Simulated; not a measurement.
All numbers below come from an electronic-structure code, DFT PBE, scalar-relativistic, plane waves, PAW. Cutoff 420 eV, Γ-centred meshes of about 0.25 Å⁻¹ or finer for metals and 0.3 Å⁻¹ for insulators (2π included), Gaussian smearing. No spin polarisation.

All energies are static (0 K, no zero-point motion).

Compare these two cells of Ga2PtS4, each relaxed at this level.

A.

```xyz
7
Lattice="3.6018 0.0000 0.0000 -1.8009 3.1193 0.0000 0.0000 0.0000 15.1229" Properties=species:S:1:pos:R:3 pbc="T T T"
Ga    0.0000    2.0795    6.3262
Ga    0.0000    2.0795    8.7969
Pt    0.0000    0.0000   15.1228
S     1.8009    1.0398   13.9090
S     0.0000    2.0795    1.2137
S     0.0000    0.0000    5.2299
S     0.0000    0.0000    9.8933
```

B.

```xyz
7
Lattice="3.6071 0.0000 0.0000 -1.8036 3.1239 0.0000 0.0000 0.0000 15.5243" Properties=species:S:1:pos:R:3 pbc="T T T"
Ga    0.0000    0.0000    8.9952
Ga    0.0000    0.0000    6.5291
Pt    0.0000    0.0000    0.0000
S     1.8036    1.0413   14.3136
S     0.0000    2.0826    1.2107
S     0.0000    2.0826   10.0888
S     1.8036    1.0413    5.4355
```

Question: Which is lower in energy, and by how much?

Answer: A is lower, by 3 meV/atom. A has space group P3m1 (No. 156), 24.3 Å³/atom and a gap of 1.53 eV on its mesh; B has space group P-3m1 (No. 164), 25.0 Å³/atom and a gap of 1.54 eV. In A, around Ga on its first site lie 3 S at 2.35 Å and 1 Ga at 2.47 Å; Pt has 6 S at 2.41 Å; around S on its first site lie 3 Pt at 2.41 Å; 4 more sites not described. In B, Ga has 3 S at 2.35 Å and 1 Ga at 2.47 Å; Pt has 6 S at 2.41 Å; around S on its first site lie 3 Pt at 2.41 Å; 1 more site not described. Both come from trial cells of a structure search.

No dispersion correction is applied, so the spacing and binding between layers, chains or molecules are poorly described (P3m1, P-3m1), and this can change margins and order among such cells. Spin–orbit coupling, which can matter for Pt, is left out. Kohn–Sham gaps at this level usually fall short of measured ones. With atoms moved at random, A and B came back.

Wall times, where recorded: PBE cell relaxation (2 runs, 7 atoms), 34 to 59 s each on one thread; PBE phonon run, 20 min on 3 threads. They ran on Arm Neoverse V1. Launch command of the longest: `dft run input.yaml --threads 3 --pin off --max-ram 7680MiB --backend cpu --events-out ev --progress --plain --runs-dir out`. The times give a sense of scale, and aren't a controlled comparison. The hosts were shared, so the times are rough. The program was a development build.
